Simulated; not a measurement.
Ribbons are cut from the relaxed SiO2 monolayer (P-3m1, bond 1.80 Å, gap on the mesh 6.84 eV); N counts dimer lines (armchair) or zigzag chains, and the edge energy is per length, the mean of both edges over the sheet.

Theory: DFT PBEsol, scalar-relativistic, plane waves, PAW.

Settings: cutoff 420 eV, Γ-centred mesh 1×1×7 on the computed 15-atom cell, Gaussian smearing of 0.05 eV; no spin polarisation.

Start (armchair, N = 5):

```
CELL_PARAMETERS angstrom
14.40000 0.00000 0.00000
0.00000 11.10000 0.00000
0.00000 0.00000 4.63936
ATOMIC_POSITIONS crystal
Si 0.59300 0.50000 0.33333
Si 0.68601 0.50000 0.83333
Si 0.40700 0.50000 0.33333
Si 0.50000 0.50000 0.83333
Si 0.31399 0.50000 0.83333
O 0.68601 0.58221 0.16667
O 0.50000 0.58221 0.16667
O 0.59300 0.58221 0.66667
O 0.31399 0.58221 0.16667
O 0.40700 0.58221 0.66667
O 0.59300 0.41779 0.00000
O 0.68601 0.41779 0.50000
O 0.40700 0.41779 0.00000
O 0.50000 0.41779 0.50000
O 0.31399 0.41779 0.50000
```

Problem. What does the relaxation give?

Solution. The free energy falls by 219 meV/atom.

```
edge energy (eV/Å)   : 0.535
period (Å)           : 4.605
gap on the mesh (eV) : 4.33
```

Relaxed structure:
```
CELL_PARAMETERS angstrom
14.40000 0.00000 0.00000
0.00000 11.10000 0.00000
0.00000 0.00000 4.60549
ATOMIC_POSITIONS crystal
Si 0.60150 0.50000 0.33333
Si 0.67114 0.50000 0.83333
Si 0.39850 0.50000 0.33333
Si 0.50000 0.50000 0.83333
Si 0.32886 0.50000 0.83333
O 0.69353 0.57160 0.12868
O 0.50000 0.57996 0.16073
O 0.59072 0.58881 0.65960
O 0.30647 0.57160 0.12868
O 0.40928 0.58881 0.65960
O 0.59072 0.41119 0.00706
O 0.69353 0.42840 0.53799
O 0.40928 0.41119 0.00706
O 0.50000 0.42004 0.50593
O 0.30647 0.42840 0.53799
```

An odd mesh misses points on the zone edge, so a gap read on it can be too wide.

Edges run without spin may have a lower magnetic state.

The run took 40 s on 4 threads of Intel(R) Xeon(R) Platinum 8375C CPU @ 2.90GHz (Ice Lake), on a shared host, peak memory 1.3 GiB.